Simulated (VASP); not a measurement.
# LiBr: equation of state with PBE

LiBr:

```xyz
2
Lattice="0.0000 2.9479 2.9479 2.9479 0.0000 2.9479 2.9479 2.9479 0.0000" Properties=species:S:1:pos:R:3 pbc="T T T"
Li    4.4218    4.4218    4.4218
Br    0.0000    0.0000    0.0000
```

The cell was built by a generator and needn't be a form met in nature.

| Quantity | Value |
| --- | --- |
| Program | VASP 6.6.1 |
| Task | equation of state |
| Functional | PBE |
| Potentials or basis | VASP PAW PBE potentials, release 64 (Li_sv, Br) |
| Cutoff | 520 eV |
| k mesh | 8 × 8 × 8 |
| Occupations | fermi-dirac, width 0.05 eV |
| Spin | no spin polarisation |

```yaml
Equilibrium_volume: 25.65 Å³/atom
Bulk_modulus: 19.4 GPa
Pressure_derivative_of_the_bulk_modulus: 4.2
```

Energy against volume, from the lowest point:
```tsv
volume (Å³/atom)	energy (meV/atom)
24.080	6.44
24.592	2.81
25.104	0.71
25.617	0.00
26.129	0.53
26.641	2.18
27.154	4.86
```

All runs of the series together: 2.1 min on 1 thread of Intel(R) Xeon(R) Platinum 8259CL CPU @ 2.50GHz (Skylake/Cascade Lake) (shared host).

Caveat: the cutoff is under 1.25 times the usual one of these potentials, so pressure, stress and relaxed cells hold a basis-set (Pulay) error.
